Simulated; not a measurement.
Theory: DFT PBE, scalar-relativistic, plane waves, PAW. Settings: cutoff 420 eV, Γ-centred meshes spaced at most about 0.3 Å⁻¹, and about 0.25 Å⁻¹ or finer for metals (2π included), Gaussian smearing. No spin polarisation.

All energies are static (0 K, no zero-point motion).

**Question.** Which of these relaxed structures of BiSb3O2 is the lowest in energy?
A.

```
Sb Bi O
1.0
     6.48408    0.00000    0.00000
    -3.24204    5.61538    0.00000
     0.00000    0.00000    3.45062
Sb Bi O
3 1 2
Direct
  0.50000 0.00000 0.50000
  0.50000 0.50000 0.50000
  0.00000 0.50000 0.50000
  0.00000 0.00000 0.00000
  0.33333 0.66667 0.00000
  0.66667 0.33333 0.00000
```

B.

```
Sb Bi O
1.0
     3.12920    0.00000    0.00000
     0.00000    3.12920    0.00000
     0.00000    0.00000   12.47948
Sb Bi O
3 1 2
Direct
  0.00000 0.00000 0.71630
  0.00000 0.00000 0.28370
  0.50000 0.50000 0.50000
  0.00000 0.00000 0.00000
  0.50000 0.50000 0.89435
  0.50000 0.50000 0.10565
```

C.

```
Sb Bi O
1.0
     5.64803    0.00000    0.00000
     0.00000    5.64803    0.00000
     0.00000    0.00000    6.56739
Sb Bi O
3 1 2
Cartesian
  0.0000 2.8240 3.2837
  2.8240 0.0000 3.2837
  2.8240 2.8240 3.2837
  0.0000 0.0000 0.0000
  0.0000 0.0000 4.4555
  0.0000 0.0000 2.1119
```

**Answer.** B. The next of these, A, lies 13 meV/atom higher. Forms: B P4/mmm; A P6/mmm; C P4/mmm. C holds Sb–Sb nets (shortest 2.82 Å) (bonds between like non-metal atoms; other contacts aren't counted). All come from invented guesses. The lowest form computed isn't among them: it has space group P6/mmm (No. 191), 25.0 Å³/atom and lies 279 meV/atom below the best shown.

The k mesh leaves some 4 meV/atom of noise in the energy of each metallic cell. No dispersion correction is applied, so the spacing and binding between layers, chains or molecules are poorly described (P4/mmm at 34.9 Å³/atom), and this can change margins and order among such cells. Spin–orbit coupling, which can matter for Bi and Sb, is left out. Cells relaxed within their symmetry can be saddle points. Some candidate types were left out of the draw beforehand, so a known form may be missing.
